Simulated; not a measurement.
Theory: DFT PBE, scalar-relativistic, plane waves, PAW. All cells share a 420 eV cutoff and Γ-centred k meshes spaced at most about 0.3 Å⁻¹ (about 0.25 or finer for metals, 2π included). No spin polarisation in the final relaxations.

Temperature and zero-point effects are left out. All come from trial cells, and lower structures may exist.

Problem. These unrelaxed guesses for Ta3Al2N5 are each relaxed within their symmetry. Order them by the energy at which they end, lowest first.
A.

```
Ta Al N
1.0
     3.15102    0.00000    0.00000
    -1.57551    2.72887    0.00000
     0.00000    0.00000   15.46019
Ta Al N
3 2 5
Direct
  0.33333 0.66667 0.90000
  0.33333 0.66667 0.10000
  0.33333 0.66667 0.50000
  0.33333 0.66667 0.70000
  0.33333 0.66667 0.30000
  0.00000 0.00000 0.60000
  0.00000 0.00000 0.80000
  0.00000 0.00000 0.00000
  0.00000 0.00000 0.20000
  0.00000 0.00000 0.40000
```

B.

```
Ta Al N
1.0
     3.15102    0.00000    0.00000
    -1.57551    2.72887    0.00000
     0.00000    0.00000   15.46018
Ta Al N
3 2 5
Direct
  0.33333 0.66667 0.80000
  0.33333 0.66667 0.00000
  0.33333 0.66667 0.20000
  0.33333 0.66667 0.40000
  0.33333 0.66667 0.60000
  0.00000 0.00000 0.70000
  0.00000 0.00000 0.90000
  0.00000 0.00000 0.10000
  0.00000 0.00000 0.30000
  0.00000 0.00000 0.50000
```

Solution. B (ends in P-6m2, 0 meV/atom), A (ends in P-6m2, 16 meV/atom).

These runs have no spin–orbit coupling, which can matter for Ta. Cells relaxed within their symmetry can be saddle points. Some structure types and database cells were kept out of the candidates from the start, so a known form may be missing.

Timing: of two of the runs behind this (PBE cell relaxation; inputs of 10 atoms), the shorter needed 3.2 min of wall time and the longer 3.9 min, on one thread of Arm Neoverse N1. Launch command: `dft run input.yaml --threads 1 --pin off --max-ram 2560MiB --backend cpu --events-out ev --progress --plain --runs-dir out`. The hosts were shared, so the times are rough. The program was a development build.
